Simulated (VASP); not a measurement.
Set up this calculation in VASP 6.6.1, as the native input.

| Property | Result |
| --- | --- |
| Task | single point |
| Functional | r2SCAN |
| Potentials or basis | VASP PAW PBE potentials, release 64 (Cd, O) |
| Cutoff | 520 eV |
| k mesh | 6 × 6 × 6 |
| Occupations | gaussian, width 0.1 eV |
| Spin | no spin polarisation |
| Dipole correction | no |
| Further INCAR settings | ALGO = Normal; EDIFF = 1e-06; NBANDS = 52 |

Crystal: Cd3O.

```
Cd O
1.0
     2.89265    1.67007    5.01753
    -2.89265    1.67007    5.01753
     0.00000   -3.34014    5.01753
Cd O
6 2
Direct
  0.55095 0.94905 0.25000
  0.25000 0.55095 0.94905
  0.94905 0.25000 0.55095
  0.44905 0.05095 0.75000
  0.75000 0.44905 0.05095
  0.05095 0.75000 0.44905
  0.00000 0.00000 0.00000
  0.50000 0.50000 0.50000
```

The cell was built by a generator and needn't be a form met in nature.

The input as run:

POSCAR

```
Cd3O
1.0
    2.8926473104      1.6700707033      5.0175294840
   -2.8926473104      1.6700707033      5.0175294840
    0.0000000000     -3.3401414067      5.0175294840
Cd O
6 2
Direct
    0.5509528206      0.9490471794      0.2500000000
    0.2500000000      0.5509528206      0.9490471794
    0.9490471794      0.2500000000      0.5509528206
    0.4490471794      0.0509528206      0.7500000000
    0.7500000000      0.4490471794      0.0509528206
    0.0509528206      0.7500000000      0.4490471794
    0.0000000000      0.0000000000      0.0000000000
    0.5000000000      0.5000000000      0.5000000000
```

INCAR.step1

```
ALGO = Normal
EDIFF = 1E-4
ENCUT = 520
GGA = PE
ISMEAR = 0
LASPH = True
LCHARG = False
LREAL = False
LWAVE = True
NBANDS = 52
NELM = 100
PREC = Accurate
SIGMA = 0.1
```

INCAR.step2

```
ALGO = Normal
EDIFF = 1E-6
ENCUT = 520
ISIF = 2
ISMEAR = 0
ISTART = 1
LASPH = True
LCHARG = False
LMIXTAU = True
LREAL = False
LWAVE = False
METAGGA = R2SCAN
NBANDS = 52
NELM = 100
PREC = Accurate
SIGMA = 0.1
```

KPOINTS

```
k-points
0
Gamma
  6 6 6
```

Potentials or basis: VASP PAW PBE potentials, release 64 (Cd, O).

Command:

```bash
$ cat potpaw_PBE.64/Cd/POTCAR potpaw_PBE.64/O/POTCAR > POTCAR
$ cp INCAR.step1 INCAR
$ mpirun -np 1 vasp_std > vasp.out
$ cp INCAR.step2 INCAR
$ mpirun -np 1 vasp_std > vasp.out
```

It gave:

```
Pressure               : 0.8 GPa
Largest force          : 0.040 eV/Å
Band gap on the k mesh : none (metal or under the smearing width)
```

Caveat: the PAW data sets were made with another functional, which shifts forces and pressure a little.

Run time: 15 min on 1 thread of AMD EPYC 9R45 (Zen 5), on a shared host, peak memory 0.42 GiB.
